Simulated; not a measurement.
## Relaxing yttrium (beta-Sn type)

Level of theory: DFT, PBE, plane waves (420 eV) with PAW, scalar-relativistic.

k-point mesh 10×10×7, Fermi-Dirac smearing 0.05 eV, starting moments 1.00 ×2 μB. Cell and atoms relax.

Starting structure:

```yaml
crystal:
  lattice:
    - [-3.166246263, 3.166246263, 1.7287704596]
    - [3.166246263, -3.166246263, 1.7287704596]
    - [3.166246263, 3.166246263, -1.7287704596]
  atoms:
    - { symbol: "Y", position: [0.0, 0.0, 0.0], spin: 1.0 }
    - { symbol: "Y", position: [0.75, 0.25, 0.5], spin: 1.0 }
hamiltonian:
  xc: pbe
  pseudopotentials:
    kind: paw
    paw:
      "Y": "pseudopotentials/Y.paw"
basis:
  ecutwfc: 420
  fft_grid_basis: typed
kpoints:
  mp_grid: { grid: [10, 10, 7], shift: [0, 0, 0] }
magnetization:
  spin_polarized: true
scf:
  occupations: { method: fermi_dirac, width: 0.05 }
relax:
  max_steps: 60
  f_tol: 0.01
  cell: {}
```

Q: The pressure at the start is -1.5 GPa. By how much does the volume change?

A: From 34.66 to 32.86 Å³ per atom, -5.2 %. The final cell has a = 3.657 Å, c = 5.675 Å (c/a = 1.552).

The cell has left the beta-Sn structure type; it ends in P6_3/mmc.

Q: How much energy does the relaxation gain?

A: 466.3 meV per atom.

Path of the relaxation (the plane waves are chosen anew near the end, which can shift the energy a little):

```csv
step,E − E(final) (meV/atom),V (Å³/atom),P (GPa),max force (eV/Å)
0,466.32,34.662,-1.50,0.002
1,458.14,33.207,-0.25,0.001
2,457.75,32.894,0.02,0.001
3,457.64,32.870,0.04,0.002
4,450.82,32.585,0.31,0.001
5,408.52,32.201,0.73,0.008
6,334.44,32.274,0.53,0.010
7,243.94,32.052,0.60,0.016
8,167.04,31.553,1.11,0.030
9,122.52,31.594,1.06,0.059
10,83.79,31.799,0.85,0.080
11,50.21,32.028,0.63,0.059
12,28.81,32.307,0.17,0.064
13,23.70,32.457,-0.16,0.009
14,23.57,32.314,0.06,0.003
15,23.55,32.359,-0.01,0.001
16,5.08,32.359,0.67,0.001
17,0.45,32.725,0.18,0.000
18,0.02,32.859,0.01,0.000
19,0.01,32.864,0.00,0.000
20,0.00,32.864,0.00,0.000
```

The k-point mesh keeps fewer symmetry operations than the starting structure has, so the cell can leave it.

Q: Which magnetic state does it end in?

A: non-magnetic.

A run of the PBE relaxation behind this (2 atoms in its input) took 6.1 min of wall time on 2 threads of Arm Neoverse V1, with a peak memory of 0.61 GiB. The command was `dft run input.yaml --threads 2 --pin off --max-ram 6144MiB --backend cpu --events-out ev --progress --plain --runs-dir out`. The host was shared, so the time is rough. The program was a development build.
